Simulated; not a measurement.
input.yaml

```yaml
crystal:
  lattice:
    - [3.2085566213, 0.0, 0.0]
    - [0.0, 3.2085566213, 0.0]
    - [0.0, 0.0, 3.2085566213]
  atoms:
    - { symbol: La, position: [0.0, 0.0, 0.0] }
hamiltonian:
  xc: lda
  pseudopotentials:
    kind: paw
    paw:
      La: "pseudopotentials/La.paw"
basis:
  ecutwfc: 420
  fft_grid_basis: typed
kpoints:
  mp_grid: { grid: [11, 11, 11], shift: [0, 0, 0] }
magnetization:
  spin_polarized: false
scf:
  occupations: { method: fermi_dirac, width: 0.1 }
  lower_state_search: "off"
output:
  stress: true
  write_density: true
  write_potential: true
  elf: true
  volumetric_format: npy
```

Terminal output

```
Warning: the record states the generating functional pbe (its physics header spells it `PBE`), which answers neither for hamiltonian.xc's functional nor for the lda family's — results may be inconsistent (PPs are generated against a specific XC)
Engine: dft, aarch64-unknown-linux-gnu
Pseudopotentials: kind: paw
Pseudopotential: La, paw, valence charge 11, recommended cutoff 420 eV (normal) 
Functional definition: SPW92
  exchange = slater_x
  correlation = pw_c
Crystal: 1 atoms, lattice volume = 33.032 Å³
Basis set: ecut = 420 eV, 619 PW (Γ)
Bands: 10, of which v1, the nominal top of the filled ones, is band 6 counted from 1 (5 counted from 0)
Symmetry: 48 space group operations
Space group: Pm-3m (ITA 221), of the structure as read, at distance tolerance 3.2e-5 Å
k-points: 56 of 1331
Non-local potential: La, projectors of the file, l = 0: 3, l = 1: 2, l = 2: 2, l = 3: 3
PAW form: soft (Blöchl's): semilocal exchange-correlation on the pseudo side does not see the compensation charge
PAW frozen core: La, regenerated for the run's functional, and the local potential with it (the file was generated under x = pbe(κ = 0.804, μ = 0.2195149727645171), c = pbe(β = 0.06672455060314922))
PAW one-centre angular grid: La, 590 points (default); XC on 64 Gauss nodes
Initial density: superposition of atomic densities (neutral atoms: chi_scale 0, normalization atom), corrected by the library's trained network
Initial wavefunctions: pseudopotential atomic-orbital guess
Functional: x = slater, c = lda
SCF iter   1: F=—  HF=-6075.727898 eV  |F-HF|=—  |Δ(HF+E_count)|=         —  Δρ=6.50e-3  dr2=1.03e-2  ethr=1.77e-3  ⟨swp⟩=4.2  Hψ=2675  notcnv=0
SCF iter   2: F=—  HF=-6075.724733 eV  |F-HF|=—  |Δ(HF+E_count)|=   3.17e-3  Δρ=2.69e-3  dr2=1.61e-3  ethr=9.34e-5  ⟨swp⟩=2.5  Hψ=1548  notcnv=0
SCF iter   3: F=—  HF=-6075.724442 eV  |F-HF|=—  |Δ(HF+E_count)|=   2.91e-4  Δρ=4.37e-4  dr2=3.39e-5  ethr=1.46e-5  ⟨swp⟩=3.0  Hψ=1120  notcnv=0
SCF iter   4: F=—  HF=-6075.724464 eV  |F-HF|=—  |Δ(HF+E_count)|=   2.25e-5  Δρ=6.52e-5  dr2=1.57e-6  ethr=3.08e-7  ⟨swp⟩=2.2  Hψ=884  notcnv=0
iter 5 did not close the SCF: its close was put off for the readings that it lacked (scf_convergence_deferred on its scf_iter line)
SCF iter   5: F=-6075.724464 eV  HF=-6075.724464 eV  |F-HF|=1.10e-8  |Δ(HF+E_count)|=   2.82e-7  Δρ=1.97e-5  dr2=4.34e-8  ethr=1.43e-8  ⟨swp⟩=2.7  Hψ=900  notcnv=0
SCF iter   6: F=-6075.724464 eV  HF=-6075.724464 eV  |F-HF|=1.94e-10  |Δ(HF+E_count)|=   6.20e-9  Δρ=1.23e-6  dr2=3.16e-10  ethr=3.95e-10  ⟨swp⟩=6.2  Hψ=3299  notcnv=0
SCF 1 converged in 6 iterations: F = -6075.724464 eV  dr2 = 3.16e-10
SCF converged after 6 iterations
Free energy (F): -6075.724464 eV
Harris-Foulkes:  -6075.724464 eV  (|F-HF|=1.94e-10)
Internal energy: -6075.659055 eV  (E = F + TS)
E sigma→0 (E₀):  -6075.691759 eV
Entropy (-TS):   -0.065409 eV (-65.409 meV/atom)
Fermi energy:    12.162829 eV
--- Per-component energies (eV) ---
  E_band       = -32.308373
  E_kinetic    = 196.376993
  E_local      = -323.472507  (includes V_loc(G=0)·N_el)
  E_nonlocal   = 99.489385
  E_hartree    = 105.484456
  E_xc         = -139.365909
  E_vxc        = -148.794370  (∫ρ·V_xc dr)
  E_paw        = -5244.118908  (= ΣΔE_a)
  E_vpaw       = -66.876499  (= ΣTr[D̂ρ^β])
  E_aug_tail   = -0.000000  (compensation charges beyond the density's cutoff)
  E_ewald      = -770.375281
  E_core_change = 0.322716  (= ΣΔE_core)
  E_smearing   = -0.065409  (= −TS)
  E_closure    = -0.000000  (closes the sum)
  Σ components = -6075.724464   (vs F -6075.724464, Δ=0.00e0)
--- Stress (GPa, compression-positive) ---
       -1.131653       0.000000       0.000000
        0.000000      -1.131653       0.000000
        0.000000       0.000000      -1.131653
  P = ⅓ Tr σ = -1.1317 GPa (-11.317 kbar)
--- Band table (eV; the first three rows and the last of 56) ---
  k-point 0: bands = ["-20.8946", "-3.2098", "-3.2098", "-3.2098", "9.4118", "10.8682", "10.8682", "14.1348", "14.1348", "14.1348"]
  k-point 1: bands = ["-20.8690", "-3.4526", "-3.1891", "-3.1891", "9.6306", "10.9250", "11.1945", "14.1045", "14.1466", "14.1466"]
  k-point 2: bands = ["-20.7992", "-4.0530", "-3.1330", "-3.1330", "10.0774", "11.0872", "12.1992", "14.0142", "14.1803", "14.1803"]
  k-point 55: bands = ["-19.9243", "-4.9103", "-4.9049", "-4.9049", "10.8259", "10.9445", "10.9445", "13.4081", "14.2559", "14.2559"]
```

Run time: the run behind this took 1.1 s of wall time on 2 threads of Arm Neoverse V1. The host was shared, and the program was a development build.
